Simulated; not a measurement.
Level of theory: DFT PBE, scalar-relativistic, plane waves, PAW. Several structures of PtF₂ from a search were relaxed, and the powder pattern of one of them was computed from 10° to 70° in 2θ (λ = 1.5406 Å).

Cu Kα1 powder pattern (kinematic, no thermal factors).
```
2θ (°)  relative intensity
 18.89                  70
 27.88                 100
 28.07                   2
 32.36                  11
 37.73                  21
 38.31                   7
 39.08                  42
 41.85                   6
 43.36                   1
 46.28                  12
 51.00                  13
 53.87                  11
 55.02                  16
 55.88                  15
 57.60                  15
 58.02                   9
 58.97                   2
 62.25                  11
 67.74                   3
 68.02                   6
 68.05                   8
 68.89                   5
```

Question: Which structure gives it?
1. Space group P4/mmm (No. 123), tetragonal, a = 2.698 Å, c = 6.969 Å. Pt is surrounded by 2 F at 1.88 Å; F has 1 Pt at 1.88 Å.
2. Space group Cmmm (No. 65), orthorhombic, a = 5.931 Å, b = 6.852 Å, c = 3.112 Å. Pt has 4 F at 2.02 Å; F has 2 Pt at 2.02 Å.
3. Space group Immm (No. 71), orthorhombic, a = 3.111 Å, b = 6.285 Å, c = 6.854 Å. Around Pt lie 4 F at 2.02 Å; around F lie 2 Pt at 2.02 Å.
4. Space group Cmce (No. 64), orthorhombic, a = 5.528 Å, b = 9.390 Å, c = 4.314 Å. Pt is surrounded by 4 F at 2.01 Å; F is surrounded by 2 Pt at 2.01 Å.

Answer: 4. Its strongest line, at 2θ = 27.88°, has d = λ/(2 sin θ) = 3.198 Å and is the (1 1 1) reflection of the conventional Cmce cell with a = 5.528 Å, b = 9.390 Å, c = 4.314 Å. The others have their strongest lines at 12.7° (P4/mmm); 19.1° (Immm); 19.8° (Cmmm). In energy it is the lowest of those shown.

These are computed cells and needn't be stable.

Timing: 4 of the runs behind this (PBE cell relaxation; inputs of 3 to 6 atoms) took 22 s to 2.7 min of wall time each, on one thread of Intel Xeon Platinum 8259CL (Skylake/Cascade Lake). Launch command: `dft run input.yaml --threads 1 --pin off --max-ram 2560MiB --backend cpu --events-out ev --progress --plain --runs-dir out`. The hosts were shared, and the program was a development build.
